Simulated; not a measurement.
## Equation of state of manganese, bcc

Computed with DFT, PBE, plane waves (420 eV) with PAW, scalar-relativistic.

The cell is scaled uniformly from the relaxed one, with fractional coordinates and shape fixed. Energies are extrapolated to zero smearing, pressures are those at the given smearing. Magnetic state: spin not included. It is not the lowest magnetic state of this structure.

```csv
V (Å³/atom),E − E₀ (meV/atom),P (GPa)
9.506,163.1,46.77
9.938,65.5,27.65
10.370,14.2,12.31
10.803,0.0,-0.02
11.235,15.8,-9.92
11.667,55.6,-17.87
12.099,114.6,-24.23
```

Question: Fit a third-order Birch-Murnaghan equation.

Answer: V₀ = 10.78 Å³/atom, B₀ = 279 GPa, B₀′ = 4.4.

Cost: 7 timed runs behind this (PBE equation of state) took 2.1 to 3.5 s of wall time each (median 2.9 s), on one thread (processor not recorded). The program was a development build.
